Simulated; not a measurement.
Theory: DFT PBE, scalar-relativistic, plane waves, PAW. Settings: cutoff 420 eV, Γ-centred meshes spaced at most about 0.3 Å⁻¹, and about 0.25 Å⁻¹ or finer for metals (2π included), Gaussian smearing. No spin polarisation.

Each guess is relaxed in cell and atoms at zero pressure, on a coarse mesh first where it starts far from rest and then on a converged one. The steps can't lower the symmetry of the start, but it can rise. Energies are static (0 K, no zero-point motion).

Two unrelaxed guesses for InSe5:

A.

```xyz
6
Lattice="6.2286 0.0000 0.0000 -3.1143 5.3941 0.0000 0.0000 0.0000 5.1036" Properties=species:S:1:pos:R:3 pbc="T T T"
In    0.0000    0.0000    0.0000
Se    0.0000    3.5961    0.0000
Se    3.1143    1.7980    0.0000
Se    3.1143    0.0000    2.5518
Se    1.5572    2.6971    2.5518
Se   -1.5572    2.6971    2.5518
```

B.

```xyz
6
Lattice="0.0000 4.2960 4.2960 4.2960 0.0000 4.2960 4.2960 4.2960 0.0000" Properties=species:S:1:pos:R:3 pbc="T T T"
In    0.0000    0.0000    0.0000
Se    5.3681    3.2239    5.3681
Se    3.2239    3.2239    3.2239
Se    6.4440    6.4440    6.4440
Se    3.2239    5.3681    5.3681
Se    5.3681    5.3681    3.2239
```

**Question.** Do they relax into the same structure? If not, which is lower?

**Answer.** No. A ends lower, by 281 meV/atom. A: P6/mmm at 28.6 Å³/atom → P6/mmm at 27.1 Å³/atom; B: F-43m at 26.4 Å³/atom → F-43m at 23.6 Å³/atom. Counting Se atoms around In (those within 1.25 times the shortest such distance or 1.15 times the sum of covalent radii, 1.27 where that leaves under three; the shortest distance is added where it exceeds 1.18 times the sum of covalent radii), the end of A has In 18 from 4.0 Å and the end of B has In 16 from 3.4 Å. End of A. Conventional cell: a = 7.174 Å, c = 3.651 Å. Around In lie 2 In at 3.65 Å and 18 Se at 4.02–4.14 Å; around Se on a site of symmetry -6m2 lie 6 Se at 2.76 Å, 2 Se at 3.65 Å, 3 Se at 4.14 Å and 3 In at 4.14 Å; Se on a site of symmetry mmm has 4 Se at 2.76 Å, 6 Se at 3.59–3.65 Å and 4 In at 4.02 Å. End of B. Conventional cell: a = 8.271 Å. In has 16 Se at 3.45–3.58 Å; Se on a site of symmetry 3m has 3 Se at 2.77 Å, 3 Se at 3.08 Å, 3 Se at 3.41 Å and 3 In at 3.45 Å; around Se on a site of symmetry -43m lie 12 Se at 3.41 Å and 4 In at 3.58 Å.

Ends held by symmetry can be saddle points. Neither end is the lowest form computed: that has space group P-62m (No. 189) and lies 59 meV/atom below the better end. Even the lowest of the cells shown lies +0.23 eV/atom against the elements. In P6/mmm, F-43m an odd number of electrons in the primitive cell allows no gap without spin; a larger cell or a magnetic state could open one. Some candidate types were left out of the draw beforehand, so a known form may be missing.
